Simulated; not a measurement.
**A strain series on Na2Se (antifluorite): uniaxial along x, other directions held**

Na2Se built on the antifluorite prototype, relaxed with r2SCAN, then strained (uniaxial along x, other directions held; changes of length per length, axes as in the cell below) with the atoms relaxed again within the symmetry that is left. It is cubic, Fm-3m (No. 225); conventional cell a = 6.782 Å, 26.00 Å³ an atom. Se is surrounded by 8 Na at 2.94 Å; Na is surrounded by 4 Se at 2.94 Å. Calculated for a static, non-magnetic cell.

```
CELL_PARAMETERS angstrom
0.00000 3.39101 3.39101
3.39101 0.00000 3.39101
3.39101 3.39101 0.00000
ATOMIC_POSITIONS crystal
Se 0.00000 0.00000 0.00000
Na 0.25000 0.25000 0.25000
Na 0.75000 0.75000 0.75000
```

Gaps are the least over each mesh (PBE 6×6×6, r2SCAN 6×6×6, HSE06 4×4×4 when unstrained) and the special points, which keep their unstrained names; stress is the change from the unstrained cell, compression positive.

| strain (%) | gap, PBE (eV) | gap, r2SCAN (eV) | gap, HSE06 (eV) | edges, HSE06 | stress along the strain, r2SCAN (GPa) | energy rise, r2SCAN (meV/atom) |
| --- | --- | --- | --- | --- | --- | --- |
| -2.0 | 2.124 | 2.700 | 3.041 | Γ | +0.99 | 1.6 |
| -1.55 | 2.117 | 2.692 | 3.033 | Γ | +0.76 | 1.0 |
| -0.94 | 2.108 | 2.682 | 3.021 | Γ | +0.46 | 0.4 |
| 0.0 | 2.094 | 2.666 | 3.004 | Γ | 0.00 | 0.0 |

The runs are scalar-relativistic, without spin-orbit coupling.

The meshes of the hybrids are coarse, so their gaps aren't converged to the digits shown.

Wall times with 3 atoms in the input: PBE single point (4 runs), 1.2 to 6.6 s each; r2SCAN single point (4 runs), 2.7 to 15 s each; HSE06 single point (4 runs), 21 s to 2.9 min each. They ran on 2 to 4 threads (processor not recorded). Each time covers all that its run computed. The program was a development build.
